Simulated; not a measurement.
The elements of this relaxed trial crystal are hidden behind letters.

```
lattice vectors (Å)
   5.0257    0.0000    0.0000
   0.0000    5.0257    0.0000
   0.0000    0.0000    5.0257
fractional positions
X 0.0000 0.0000 0.0000
Z 0.5000 0.2485 0.0000
Z 0.5000 0.7515 0.0000
Z 0.7515 0.0000 0.5000
Z 0.2485 0.0000 0.5000
Z 0.0000 0.5000 0.7515
Z 0.0000 0.5000 0.2485
Z 0.5000 0.5000 0.5000
```

All numbers below come from DFT PBE, scalar-relativistic, plane waves, PAW. Cutoff 420 eV, Γ-centred 6×6×6 mesh (8-atom cell), Gaussian smearing of 0.10 eV, no spin polarisation.

| Quantity | Value |
| --- | --- |
| Space group | Pm-3 (No. 200) |
| Conventional cell | a = 5.026 Å |
| Volume per atom | 15.87 Å³ |
| Density | 17.20 g/cm³ |
| Formation energy | +0.06 eV/atom |
| Gap on the 6×6×6 mesh of the 8-atom cell | 0 eV (a metal) |

Energies are uncorrected and count from the elements' standard states at the same level.

Q: X is a p-block element of period 3 and Z is a d-block element of period 6. Which elements are they?

A: X = Si, Z = W, so the formula is SiW7. Density times volume gives a mean mass of 17.20 × 15.87/1.6605 = 164.4 u per atom, and this set has 164.4 u. Si has 12 W at 2.81 Å; W on a site of symmetry mm2 has 2 W at 2.50–2.53 Å, 2 Si at 2.81 Å, 2 W at 2.81 Å and 8 W at 3.08 Å; around W on a site of symmetry m-3 lie 12 W at 2.81 Å. Other sets within the hints have nearly the same mass, so mass alone doesn't settle it; this one was computed.

Spin–orbit coupling, which can matter for W, is left out. A later test with randomly moved atoms came back to the same energy, though modes that don't fit the test's cell weren't probed. Another cell of the same search, in P4/mmm, lies 13 meV/atom lower, so this cell isn't the stable form at this level.

Time and hardware: 3 of the runs behind this (PBE cell relaxation; inputs of 8 atoms) took 9 s to 1.9 min of wall time each, on one thread of Intel Xeon 6975P-C (Granite Rapids). Launch command: `dft run input.yaml --threads 1 --pin off --max-ram 2560MiB --backend cpu --events-out ev --progress --plain --runs-dir out`. The hosts were shared with other jobs. The program was a development build.
